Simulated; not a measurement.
Method: DFT PBE, scalar-relativistic, plane waves, PAW. Settings: cutoff 420 eV, Γ-centred meshes spaced at most about 0.3 Å⁻¹, and about 0.25 Å⁻¹ or finer for metals (2π included), Gaussian smearing. Spin is collinear.

All energies are static (0 K, no zero-point motion).

**Question.** Order these relaxed structures of TiPb₃O by energy, lowest first, with the energy over the lowest of them.
A.
(parallel moments up to 1.2 μB)
```
CELL_PARAMETERS angstrom
5.39866 0.00000 0.00000
0.00000 5.39866 0.00000
0.00000 0.00000 5.39866
ATOMIC_POSITIONS crystal
Ti 0.50000 0.50000 0.50000
Pb 0.50000 0.50000 0.00000
Pb 0.00000 0.50000 0.50000
Pb 0.50000 0.00000 0.50000
O 0.00000 0.00000 0.00000
```

B.
(parallel moments up to 1.2 μB)
```
CELL_PARAMETERS angstrom
4.93383 0.00000 0.00000
0.00000 4.93383 0.00000
0.00000 0.00000 4.93383
ATOMIC_POSITIONS crystal
Ti 0.00000 0.00000 0.00000
Pb 0.00000 0.50000 0.50000
Pb 0.50000 0.50000 0.00000
Pb 0.50000 0.00000 0.50000
O 0.50000 0.50000 0.50000
```

**Answer.** B (0 meV/atom), A (594 meV/atom). Forms: B antiperovskite type, Pm-3m; A antiperovskite type, Pm-3m. Counting Pb or Ti atoms around O (for each partner element, those within 1.25 times its shortest distance or 1.15 times the sum of covalent radii, where it is the nearest in units of that sum or under 1.3; the shortest distance is added where it is long for a bond): B has O 6; A has O 12 from 3.8 Å. Both come from invented guesses. Even the lowest of the cells shown lies +0.04 eV/atom against the elements.

Spin–orbit coupling, which can matter for Pb, is left out. Another magnetic order may lie lower. Cells relaxed within their symmetry can be saddle points. Some structure types and database cells were kept out of the candidates from the start, so a known form may be missing.
